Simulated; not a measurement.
A relaxed cell of Al5BSb6 is given with its symmetry left out. The cell was found from a structure generator's guess, not taken from experiment.

Computed with DFT PBE, scalar-relativistic, plane waves, PAW. Cutoff 420 eV, Γ-centred mesh, Gaussian smearing, no spin polarisation.

```xyz
12
Lattice="7.4042 0.0000 0.0000 -3.7021 6.4123 0.0000 0.0000 0.0000 7.0463" Properties=species:S:1:pos:R:3 pbc="T T T"
Al    0.0000    4.2748    3.5357
Al    3.7021    2.1374    3.5357
Al   -2.5179    4.3611    0.0042
Al    5.0358    0.0000    0.0042
Al    1.1842    2.0511    0.0042
B     0.0000    0.0000    3.5031
Sb    0.0000    4.2748    6.2247
Sb    0.0000    0.0000    5.8356
Sb    3.7021    2.1374    6.2247
Sb   -2.6063    4.5142    2.7084
Sb    5.2126    0.0000    2.7084
Sb    1.0958    1.8980    2.7084
```

Energies over the elements count from the elements' standard structures at the same level, with no fitted energy shifts.

Question: Find its symmetry and describe it.

Answer: P31m (No. 157), with Al and B ordered on wurtzite sites. Conventional cell: a = 7.404 Å, c = 7.046 Å. Al on a site of symmetry 3 has 4 Sb at 2.69–2.74 Å; around Al on a site of symmetry m lie 4 Sb at 2.65–2.71 Å; around B lie 4 Sb at 2.33 Å; around Sb on a site of symmetry 3 lie 4 Al at 2.65–2.69 Å; 2 more sites not described.

Question: What is its formation energy per atom?

Answer: −0.026 eV/atom. The formation energy is too near zero to say whether this cell lies below the elements.

Question: Is it a metal?

Answer: No, the gap on the 6×6×6 mesh is 0.58 eV.

The last run used a 6×6×6 mesh for its 12-atom cell and Gaussian smearing of 0.02 eV. Spin–orbit coupling, which can matter for Sb, is left out. Kohn–Sham gaps at this level usually fall short of measured ones. The missing spin–orbit coupling can work the other way here. A structure relaxed within its symmetry needn't be a true minimum.

Wall time of the runs with 12 atoms in the input, where recorded: PBE single point, 24 s; PBE cell relaxation (2 runs), 3 to 9 min each. They ran on one thread of Intel Xeon at 2.5 GHz (Skylake/Cascade Lake). Launch command: `dft run input.yaml --threads 1 --pin off --max-ram 2560MiB --backend cpu --events-out ev --progress --plain --runs-dir out`. The times give a sense of scale, and aren't a controlled comparison. The hosts were shared with other jobs. The program was a development build.
